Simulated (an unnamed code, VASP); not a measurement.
**CuN in VASP and in the unnamed code**

INCAR

```
SYSTEM = CuN
PREC = Accurate ; ENCUT = 520
EDIFF = 1E-7 ; ISMEAR = 0
SIGMA = 0.05 ; LREAL = .FALSE.
LASPH = .TRUE. ; NELM = 60
ALGO = Normal ; ISIF = 2
LWAVE = .FALSE. ; LCHARG = .FALSE.
ISPIN = 2 ; MAGMOM = 0.54 -0.18 0 0
LORBIT = 11 ; LMAXMIX = 4
LDAU = .TRUE. ; LDAUTYPE = 2
LDAUL = 2 -1 ; LDAUU = 5 0
LDAUJ = 0 0 ; LDAUPRINT = 1
GGA = PS ; NBANDS = 28
```

File KPOINTS:

```
Automatic mesh
0
G
  7 7 4
  0 0 0
```

File POSCAR:

```
CuN
1.0
    3.1347509500      0.0000000000      0.0000000000
   -1.5673754700      2.7147739500      0.0000000000
    0.0000000000      0.0000000000      4.3690753700
Cu N
2 2
Direct
    0.0000000000      0.0000000000      0.0000000000
    0.0000000000      0.0000000000      0.5000000000
    0.3333333333      0.6666666667      0.2500000000
    0.6666666667      0.3333333333      0.7500000000
```

The input input.yaml:

```yaml
crystal:
  lattice:
    - [3.13475095, 0.0, 0.0]
    - [-1.56737547, 2.71477395, 0.0]
    - [0.0, 0.0, 4.36907537]
  atoms:
    - { symbol: Cu, position: [0.0, 0.0, 0.0], spin: 0.54 }
    - { symbol: Cu, position: [0.0, 0.0, 0.5], spin: -0.18 }
    - { symbol: "N", position: [0.3333333333, 0.6666666667, 0.25] }
    - { symbol: "N", position: [0.6666666667, 0.3333333333, 0.75] }
hamiltonian:
  xc: pbesol
  pseudopotentials: { kind: paw }
  hubbard: { sites: [{ species: Cu, l: d, u_eff: 5.0 }] }
magnetization:
  spin_polarized: true
kpoints:
  mp_grid: { grid: [7, 7, 4] }
scf:
  occupations: { method: gaussian, width: 0.05 }
output:
  forces: true
  stress: true
  eigenvalues: true
  write_density: true
  write_potential: true
  elf: true
  volumetric_format: npy
```

The cell comes from a database or a generator and needn't be the stable form of this composition.

Alike in both runs: task single point; functional PBEsol; k mesh 7 × 7 × 4; occupations gaussian, width 0.05 eV; collinear spin, random start; Hubbard terms Cu d U = 5 eV.

|  | VASP | unnamed code |
| --- | --- | --- |
| version | VASP 6.6.1 | unnamed code |
| potentials or method | VASP PAW PBE potentials, release 64 (Cu, N) | unnamed-code PAW |
| plane-wave cutoff (eV) | 520 | 420 |
| valence electrons in the cell | 32 | 48 |

|  | VASP | unnamed code | unnamed code less VASP |
| --- | --- | --- | --- |
| gap on the k mesh at the Fermi level (eV) | none | none | - |
| pressure (GPa) | -8.3 | 0.9 | +9.18 |
| largest component of the traceless stress (GPa) | 30.61 | 31.12 | +0.504 |
| net moment per atom (μB) | 0.00 | 0.00 | 0.000 |

The programs project onto different local orbitals, so the same U acts differently. A gap of «none» marks a metal or a gap that the smearing closes. The two sets of potentials don't hold the same shells in valence.

Caveats: the PAW data sets were made with another functional, which shifts forces and pressure a little (VASP); the magnetic or orbital state may not be the lowest (unnamed code); the pressure holds a Pulay correction of +0.6 GPa for the finite cutoff (unnamed code); the PAW data sets come from PBE, with cores solved anew for the run's functional, which leaves a small shift of forces and pressure (unnamed code); the starting moments weren't kept (unnamed code). The state reached can hang on the start; a lower one may exist.

Run times:

- unnamed code: 5.7 s of wall time on 2 threads of an Intel Xeon at 2.7 GHz, started by `dft run input.yaml --threads 2 --pin off --max-ram 5632MiB --backend cpu --events-out ev --progress --plain --runs-dir out`.

Each run was timed once on a shared host, so it is rough. A time includes anything else that the run computed. The unnamed code was a development build.
